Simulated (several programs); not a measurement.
## PbCl₂ (3R-MoS2 type) from semi-empirical methods to plane-wave DFT

PbCl₂, 3R-MoS2 type, relaxed with r2SCAN+rVV10 in the unnamed code, was computed with several methods. The symmetry is R3m (No. 160, trigonal); conventional cell a = 4.104 Å, c = 18.588 Å, 30.12 Å³ an atom. Around Pb lie 6 Cl at 2.91–2.92 Å; around Cl lie 3 Pb at 2.91 Å; around Cl lie 3 Pb at 2.92 Å. These are computed values for a spin-unpolarised cell that may be hypothetical; none is a measurement.

```yaml
crystal:
  lattice:
    - [2.05182, 1.18462, 6.19614]
    - [-2.05182, 1.18462, 6.19614]
    - [0.00000, -2.36923, 6.19614]
  atoms:
    - { symbol: Pb, position: [0.00012, 0.00012, 0.00012] }
    - { symbol: Cl, position: [0.42481, 0.42481, 0.42481] }
    - { symbol: Cl, position: [0.24174, 0.24174, 0.24174] }
```

Gaps and times are for a single point on this cell; volume and bulk modulus come from each method's own relaxation or energy curve at fixed shape, which is too stiff where a cell has free coordinates or axes. Times are rough, from shared hosts (Arm Neoverse V1; Arm Neoverse V2). A double dagger marks a value from a curve with shape and coordinates held. A star marks a curve whose lowest point is an end point. PM6 (MOPAC), PM7 (MOPAC), GFN1-xTB (tblite), GFN2-xTB (tblite) treat a cluster of cells at its zone centre, which samples few k points: where these miss a band edge, the gap comes out too large for that reason alone. Gaps from k meshes are read at a limited set of points (mesh, symmetry points, PBE's band edges), so each method's own least gap may be somewhat smaller. xTB and the PM methods were fitted mostly to molecules, and can miss a solid's gap by electronvolts. Minimal bases can be far off for gaps. Times of the plane-wave ladder aren't listed, since it ran on unlike processors and cards. Curves at held shape can't give the bulk modulus of a layered or molecular crystal, so none is listed. GLLB-SC's gap includes the derivative discontinuity. G0W0 is at finite bands, cutoff and mesh. d marks a direct gap, i an indirect one (no mark: not told apart), a dash a value that wasn't computed or didn't pass its checks.

```
                               method              kind  gap (eV)  own volume (Å³/atom)  bulk modulus (GPa)  atoms computed  processor time
                           PBE-D3(BJ)         semilocal         –                 30.67                   –               3               –
                         r2SCAN+rVV10         semilocal         –                 30.12                   –               3               –
                               PBE-D4         semilocal         –                 31.62                   –               3               –
 light PBE (260 eV and a coarse mesh)  light plane-wave    3.23 i                     –                   –               3           1.6 s
                    GFN1-xTB (tblite)     tight binding      4.53               27.37*‡                   –         cluster               –
                    GFN2-xTB (tblite)     tight binding      4.26                     –                   –         cluster               –
               PBE/single zeta (GPAW)       small basis    3.03 i                     –                   –               3               –
                       PBE/SZV (CP2K)       small basis    3.15 i               32.93*‡                   –               3               –
                                  PBE         semilocal    3.21 i                     –                   –               3               –
                          PM7 (MOPAC)    semi-empirical      8.30                     –                   –         cluster               –
                          PM6 (MOPAC)    semi-empirical      5.00                     –                   –         cluster               –
                      PBE/DZVP (CP2K)       small basis    3.11 i                31.91‡                   –               3               –
                                  LDA         semilocal    3.03 i                     –                   –               3               –
                               r2SCAN         semilocal    3.52 i                     –                   –               3               –
                       GLLB-SC (GPAW)   model potential      5.41                     –                   –               3               –
                              PBE+SOC         semilocal    2.87 i                     –                   –               3               –
   G0W0@LDA (140 eV screening cutoff)         many-body      4.48                     –                   –               3               –
G0W0@r2SCAN (140 eV screening cutoff)         many-body      4.75                     –                   –               3               –
                                 PBE0            hybrid    4.79 i                     –                   –               3               –
 G0W0@HSE06 (140 eV screening cutoff)         many-body      4.98                     –                   –               3               –
                                HSE06            hybrid    4.09 i                     –                   –               3               –
   G0W0@PBE (210 eV screening cutoff)         many-body      4.64                     –                   –               3               –
```

Against HSE06 (4.09 eV) and with closed or daggered gaps left aside, the nearest gap at the points sampled is that of GFN2-xTB (tblite) (+0.17 eV) and the farthest that of PM7 (MOPAC) (+4.21 eV). HSE06 is only a yardstick of convenience: for gaps this wide it usually falls short of measured ones, so a larger value can be the better one.

Only the rows marked +SOC include spin-orbit coupling.
